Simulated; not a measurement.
**MgSiH6O6: 17O NMR of the central transition**

Cell: a COD entry (perhaps calculated rather than measured) whose atoms were relaxed with PBE, the cell held.

Space group P2_1 (No. 4); a = 5.1131, b = 5.1898, c = 7.3303 Å, β = 90.03°.

| site | Wyckoff | site symmetry | x | y | z |
| --- | --- | --- | --- | --- | --- |
| Mg | 2a | 1 | 0.7523 | 0.5083 | 0.2510 |
| Si | 2a | 1 | 0.2523 | 0.0081 | 0.2493 |
| H5 | 2a | 1 | 0.4602 | 0.7988 | 0.4894 |
| H7 | 2a | 1 | 0.9647 | 0.7054 | 0.9856 |
| H9 | 2a | 1 | 0.3008 | 0.5439 | 0.7738 |
| H11 | 2a | 1 | 0.7722 | 0.9549 | 0.7314 |
| H13 | 2a | 1 | 0.9313 | 0.8544 | 0.4486 |
| H15 | 2a | 1 | 0.4082 | 0.6902 | 0.0495 |
| O17 | 2a | 1 | 0.3703 | 0.9658 | 0.4793 |
| O19 | 2a | 1 | 0.8698 | 0.5408 | 0.9798 |
| O21 | 2a | 1 | 0.8885 | 0.8119 | 0.6892 |
| O23 | 2a | 1 | 0.4398 | 0.6671 | 0.8129 |
| O25 | 2a | 1 | 0.9471 | 0.8510 | 0.3135 |
| O27 | 2a | 1 | 0.3995 | 0.7053 | 0.1854 |

One atom of each set is listed.

All values are calculated (DFT, r2SCAN, plane waves and PAW, scalar-relativistic, 500 eV cutoff, Γ-centred 4×4×3 k-points, Fermi–Dirac smearing 0.02 eV), not measured.

17O has I = 5/2 and Q = -25.58 mb (Pyykkö 2018); at 16.4 T its Larmor frequency is ν₀ = 94.7 MHz. Only the quadrupole interaction is simulated: positions count from each site's isotropic chemical shift, and shift anisotropy, dipolar and J coupling are left out.

**Question.** Simulate the second-order pattern (static powder, Gaussian broadening 0.9 kHz) of site O17 (1 H at 0.98 Å, 1 Si at 1.80 Å, 1 Mg at 2.09 Å; also 1 H at 1.95 Å).

**Answer.** The calculation gives C_Q = -6.99 MHz and η = 0.92, so ν_Q = 1.05 MHz and the centre of gravity lies at -41.8 ppm (-3.96 kHz).

(offset (kHz), height): (-21.43, 0), (-20.00, 9), (-18.56, 26), (-17.13, 28), (-15.70, 29), (-14.26, 30), (-12.83, 32), (-11.39, 34), (-9.96, 37), (-8.53, 39), (-7.09, 43), (-5.66, 48), (-4.23, 54), (-2.79, 65), (-1.36, 89), (0.08, 100), (1.51, 89), (2.94, 45), (4.38, 30), (5.81, 27), (7.25, 25), (8.68, 23), (10.11, 8), (11.55, 0)

The largest force is 0.4 eV/Å, so the atoms aren't at the calculated equilibrium and relaxing them would move these values. The database entry as given showed forces above 3 eV/Å or a pressure above 30 GPa, though relaxing it moves no atom far.

The run took 84 s of wall time (83 s of CPU time) and 0.93 GiB at its peak, on 1 thread of Intel Xeon Platinum 8375C CPU @ 2.90GHz (Ice Lake) (x86_64; 48 cores open to the job, memory cap 3.0 GiB, no GPU), a shared host with a load of 0.8 a core.
